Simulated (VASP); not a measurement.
The system is TiAs.

```
Ti As
1.0
     0.00000    2.88157    2.88157
     2.88157    0.00000    2.88157
     2.88157    2.88157    0.00000
Ti As
1 1
Direct
  0.00000 0.00000 0.00000
  0.75000 0.75000 0.75000
```

The cell was built by a generator and needn't be a form met in nature.

- Program: VASP 6.6.1
- Task: single point
- Functional: PBE
- Potentials or basis: VASP PAW PBE potentials, release 64 (Ti_sv, As)
- Cutoff: 520 eV
- k mesh: 8 × 8 × 8
- Occupations: fermi-dirac, width 0.05 eV
- Spin: no spin polarisation

On this cell: pressure 0.2 GPa; largest force zero by symmetry; band gap on the k mesh none (metal or under the smearing width).

The same run follows on a disturbed copy (atoms moved at random, drawn with an rms of 0.05 Å):

```xyz
2
Lattice="0.0000 2.8816 2.8816 2.8816 0.0000 2.8816 2.8816 2.8816 0.0000" Properties=species:S:1:pos:R:3 pbc="T T T"
Ti    0.0120   -0.0091    0.0059
As    4.2789    4.2869    4.3516
```

What does the disturbed cell give?

The energy (extrapolated to zero smearing) moves by +8.9 meV/atom; pressure 0.4 GPa; largest force 0.574 eV/Å; band gap on the k mesh none (metal or under the smearing width).

Forces in eV/Å, atoms in the order of the input:
```
Ti  -0.466 -0.247  0.225
As   0.466  0.247 -0.225
```

Stress tensor (GPa, compression positive):
```
 0.27  0.96 -1.06
 0.96  0.39 -2.10
-1.06 -2.10  0.40
```

Timing: of two timed runs behind this (PBE single point; inputs of 2 atoms), the shorter needed 34 s of wall time and the longer 3.9 min, on one MPI rank of AMD EPYC 7R43 (Zen 3). Launch command: `mpirun -np 1 vasp_std > vasp.out`. The hosts were shared with other jobs.
